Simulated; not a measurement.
The guess for Mg₃CdSe₄ was proposed by analogy with related compounds (I-42m, No. 121). Its size is a guess.

```
CELL_PARAMETERS angstrom
-2.96500 2.96500 5.93000
2.96500 -2.96500 5.93000
2.96500 2.96500 -5.93000
ATOMIC_POSITIONS crystal
Mg 0.75000 0.25000 0.50000
Mg 0.25000 0.75000 0.50000
Mg 0.50000 0.50000 0.00000
Cd 0.00000 0.00000 0.00000
Se 0.12500 0.12500 0.50000
Se 0.62500 0.62500 0.50000
Se 0.87500 0.37500 0.00000
Se 0.37500 0.87500 0.00000
```

Computed with an electronic-structure code, DFT PBE, scalar-relativistic, plane waves, PAW. Cutoff 420 eV, Gaussian smearing, Γ-centred meshes. Cell and atoms relax first on a coarse mesh, the cell is then made exact in the group found at 0.06 to 0.08 Å, and last on a converged mesh; the steps can't lower the symmetry of their start. No spin polarisation.

A guess keeps its type if space group and coordination stay and the shape of the cell changes little (axis ratios within about 15 %, angles within 6°); the volume may change.

Question: Will the relaxed cell still be of the starting type?

Answer: It keeps its type. The symmetry stays I-42m (No. 121). The volume per atom grows by 5.8 %, from 26.1 to 27.6 Å³. The shortest distance goes from 2.57 Å (Cd–Se and Mg–Se) to 2.59 Å (Mg–Se). The ratio c/a of the conventional cell changes by a factor of 1.00. Counting neighbours within 15 % of an atom's shortest distance, the start has Cd 4, Mg 4, Se 4 and the end Cd 4, Mg 4, Se 4.

The last run used a 6×6×6 mesh for its 8-atom cell and Gaussian smearing of 0.02 eV. A later test with randomly moved atoms came back to the same energy, though modes that don't fit the test's cell weren't probed.

Cost: of two of the runs behind this (PBE cell relaxation; inputs of 8 atoms), the shorter needed 21 s of wall time and the longer 82 s, on one thread of Intel Xeon Platinum 8559C (Emerald Rapids). Launch command: `dft run input.yaml --threads 1 --pin off --max-ram 2560MiB --backend cpu --events-out ev --progress --plain --runs-dir out`. The hosts were shared with other jobs. The program was a development build.
